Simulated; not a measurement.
Theory: DFT PBE, scalar-relativistic, plane waves, PAW. All cells share a 420 eV cutoff and Γ-centred k meshes spaced at most about 0.3 Å⁻¹ (about 0.25 or finer for metals, 2π included). No spin polarisation in the final relaxations.

All energies are static (0 K, no zero-point motion). All come from trial cells, and lower structures may exist.

Question: These unrelaxed guesses for LaO4 are each relaxed within their symmetry. Order them by the energy at which they end, lowest first.
A.

```
La O
1.0
     3.92844    0.00000    0.00000
     0.00000    3.92844    0.00000
     0.00000    0.00000    4.63486
La O
1 4
Direct
  0.50000 0.50000 0.00000
  0.50000 0.50000 0.34139
  0.50000 0.50000 0.65861
  0.00000 0.50000 0.63113
  0.50000 0.00000 0.36887
```

B.

```
La O
1.0
     4.11586    0.00000    0.00000
    -2.05793    3.56444    0.00000
     0.00000    0.00000    4.81769
La O
1 4
Cartesian
  0.0000 0.0000 2.4088
  0.0000 2.3763 0.9340
  0.0000 2.3763 3.8837
  2.0579 1.1881 3.8837
  2.0579 1.1881 0.9340
```

C.

```
La O
1.0
    -2.86524    2.86524    1.78451
     2.86524   -2.86524    1.78451
     2.86524    2.86524   -1.78451
La O
1 4
Direct
  0.00000 0.00000 0.00000
  0.40000 0.20000 0.60000
  0.20000 0.60000 0.80000
  0.60000 0.80000 0.40000
  0.80000 0.40000 0.20000
```

D.

```
La O
1.0
    -2.01552    2.01552    5.03148
     2.01552   -2.01552    5.03148
     2.01552    2.01552   -5.03148
La O
1 4
Cartesian
  0.0000 0.0000 0.0000
  0.0000 2.0155 2.5157
  2.0155 0.0000 2.5157
  0.0000 0.0000 3.9821
  0.0000 0.0000 6.0808
```

Answer: B (ends in P6/mmm, 0 meV/atom), D (ends in I4/mmm, 99 meV/atom), A (ends in P-4m2, 159 meV/atom), C (ends in I4/m, 176 meV/atom).

In P6/mmm, I4/mmm, P-4m2, I4/m an odd number of electrons in the primitive cell allows no gap without spin; a larger cell or a magnetic state could open one. A magnetic state wasn't ruled out in cells without spin, among them P6/mmm, P-4m2. Cells relaxed within their symmetry can be saddle points. Some structure types and database cells were kept out of the candidates from the start, so a known form may be missing.

Cost: 4 of the runs behind this (PBE cell relaxation; inputs of 5 atoms) took 45 s to 5 min of wall time each, on one thread of AMD EPYC 7R43 (Zen 3). Launch command: `dft run input.yaml --threads 1 --pin off --max-ram 2560MiB --backend cpu --events-out ev --progress --plain --runs-dir out`. The hosts were shared, so the times are rough. The program was a development build.
